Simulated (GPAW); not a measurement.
Runs of GPAW 26.7.0 on CuO. It takes space group Pm-3m (No. 221, cubic). The conventional cell has a = 2.553 Å, b = 2.553 Å, c = 2.553 Å, α = 90.00°, β = 90.00°, γ = 90.00°. Cu (site symmetry m-3m) has 8 O at 2.21 Å as nearest neighbours. Around O (site symmetry m-3m) lie 8 Cu at 2.21 Å. Measurements of this composition are mostly on another form, of space group No. 15.

```tsv
level	potentials or basis	eigensolver	gap on the mesh (eV)	pressure (GPa)	relaxed volume (Å³/atom)
revPBE	the program's PAW data sets (release 1.2.1) made for this functional, pw	-	none	0.3	9.42
AM05	PAW data sets generated in the run's folder for this functional, pw	-	none	0.0	(b)
TPSS	GPAW PAW data sets (gpaw-data 1.2.1), pw	davidson	none	0.1	(a)
PW91	PAW data sets generated in the run's folder for this functional, pw	-	none	0.2	9.16
BLYP	PAW data sets generated in the run's folder for this functional, pw	davidson	none	0.0	9.61
LDA	the program's PAW data sets (release 1.2.1) made for this functional, pw	-	none	0.0	8.40
PBEsol	PAW data sets generated in the run's folder for this functional, pw	-	none	0.0	8.75
RPBE	the program's PAW data sets (release 1.2.1) made for this functional, pw	-	none	0.0	9.54
```

Alike in all rows: task relaxation of cell and atoms; no spin polarisation; cell relaxed; k mesh 10 × 10 × 10; cutoff (eV) 800; smearing fermi-dirac 0.05 eV.

Question: Estimate the missing entries.

Answer: (a) 8.86; (b) 8.74.

Caveats: with this Cu data set, volumes or pressures lay over 1.5 % or 2 GPa off other programs in two to four cells of ten; the real-space grid changes only in steps as the cell moves; an odd number of electrons without spin polarisation forces a metal; a magnetic or distorted state may lie lower; the run has no spin polarisation; semilocal functionals often make such compounds metallic where correlation or magnetic order opens a gap, which also shifts bond lengths; the PAW data sets were made with another functional, which shifts forces and pressure a little (some runs).

A gap of «none» marks a metal or a gap under the smearing width.

Runs at the PBE level aren't shown here.

Cost: 8 timed runs behind this (inputs of 2 atoms) took 54 s to 6.5 min of wall time each (median 85 s), on one thread of Arm Neoverse V1. Of these: LDA cell relaxation, 54 s; PBEsol cell relaxation, 76 s; revPBE cell relaxation, 83 s; PW91 cell relaxation, 86 s; RPBE cell relaxation, 1.7 min; TPSS cell relaxation, 6.5 min. Each time covers all that its run computed. The hosts were shared, so the times are rough.
